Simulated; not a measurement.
Crystal: PtS.

```
Pt S
1.0
     0.00000    2.89541    2.89541
     2.89541    0.00000    2.89541
     2.89541    2.89541    0.00000
Pt S
1 1
Direct
  0.00000 0.00000 0.00000
  0.25000 0.25000 0.25000
```

The cell comes from a database or a generator and needn't be the stable form of this composition.

```yaml
Program: an electronic-structure code
Task: single point
Functional: PBE
Potentials_or_basis: built-in PAW
Cutoff: "420 eV (not typed: the program's choice for these potentials)"
k_mesh: 8 × 8 × 8
Occupations: fermi-dirac, width 0.05 eV
Spin: no spin polarisation
```

On this cell: pressure -13.6 GPa; largest force zero by symmetry; band gap on the k mesh none (metal or under the smearing width).

The same run follows on a disturbed copy (atoms moved at random, drawn with an rms of 0.05 Å):

```xyz
2
Lattice="0.0000 2.8954 2.8954 2.8954 0.0000 2.8954 2.8954 2.8954 0.0000" Properties=species:S:1:pos:R:3 pbc="T T T"
Pt    0.0035    0.0118    0.0065
S     1.4719    1.4738    1.4016
```

Q: What does the disturbed cell give?

A: The energy (extrapolated to zero smearing) moves by +0.8 meV/atom; pressure -13.5 GPa; largest force 0.048 eV/Å; band gap on the k mesh none (metal or under the smearing width).

Forces on the atoms (eV/Å):
```
Pt   0.018  0.013 -0.043
S   -0.018 -0.013  0.043
```

Stress tensor (GPa, compression positive):
```
-13.52  -0.34   0.07
 -0.34 -13.52   0.12
  0.07   0.12 -13.50
```

Time and hardware: of two timed runs behind this (PBE single point; inputs of 2 atoms), the shorter took 1.1 s of wall time and the longer 8.1 s, on one thread of Intel Xeon at 2.3 GHz. Launch command: `dft run input.yaml --threads 1 --pin off --max-ram 3584MiB --backend cpu --events-out ev --progress --plain --runs-dir out`. The hosts were shared, and the program was a development build.
